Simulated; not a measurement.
## Rh, bcc: geometry optimisation

Method: DFT, r2SCAN, plane waves (500 eV) with PAW, scalar-relativistic. (PAW data from PBE, frozen cores regenerated.)

k-point mesh 15×15×15, Fermi-Dirac smearing 0.05 eV, starting moments 1.00 μB. Cell and atoms relax.

Starting structure:

```yaml
crystal:
  lattice:
    - [-1.5092612352, 1.5092612352, 1.5092612352]
    - [1.5092612352, -1.5092612352, 1.5092612352]
    - [1.5092612352, 1.5092612352, -1.5092612352]
  atoms:
    - { symbol: Rh, position: [0.0, 0.0, 0.0], spin: 1.0 }
hamiltonian:
  xc: r2scan
  pseudopotentials:
    kind: paw
    paw:
      Rh: "pseudopotentials/Rh.paw"
basis:
  ecutwfc: 500
  fft_grid_basis: typed
kpoints:
  mp_grid: { grid: [15, 15, 15], shift: [0, 0, 0] }
magnetization:
  spin_polarized: true
scf:
  occupations: { method: fermi_dirac, width: 0.05 }
relax:
  max_steps: 60
  f_tol: 0.01
  cell: {}
output:
  write_density: true
  write_potential: true
  elf: true
  volumetric_format: npy
```

What cell does the relaxation end in?

Im-3m (spin ignored) with a = 3.058 Å; 14.30 Å³ per atom against 13.75 at the start (4.0 %).

How much energy does the relaxation gain?

17.5 meV per atom.

Path of the relaxation (the plane waves are chosen anew near the end, which can shift the energy a little):

```json
{"step": "0", "E − E(final) (meV/atom)": "17.46", "V (Å³/atom)": "13.752", "P (GPa)": "10.51", "max force (eV/Å)": "0.000"}
{"step": "1", "E − E(final) (meV/atom)": "8.21", "V (Å³/atom)": "14.705", "P (GPa)": "-6.13", "max force (eV/Å)": "0.000"}
{"step": "2", "E − E(final) (meV/atom)": "0.26", "V (Å³/atom)": "14.339", "P (GPa)": "-0.57", "max force (eV/Å)": "0.000"}
{"step": "3", "E − E(final) (meV/atom)": "0.19", "V (Å³/atom)": "14.304", "P (GPa)": "0.01", "max force (eV/Å)": "0.000"}
{"step": "4", "E − E(final) (meV/atom)": "0.00", "V (Å³/atom)": "14.304", "P (GPa)": "0.03", "max force (eV/Å)": "0.000"}
```

Which magnetic state does it end in?

ferromagnetic, net 0.93 μB per atom; moments 0.94 μB.

Timing: a run of the r2SCAN relaxation behind this took 16 s of wall time on 2 threads of Arm Neoverse V2, with a peak memory of 0.34 GiB. Command: `dft run input.yaml --threads 2 --pin off --max-ram 6144MiB --backend cpu --events-out ev --progress --plain --runs-dir out`. The host was shared, and the program was a development build.
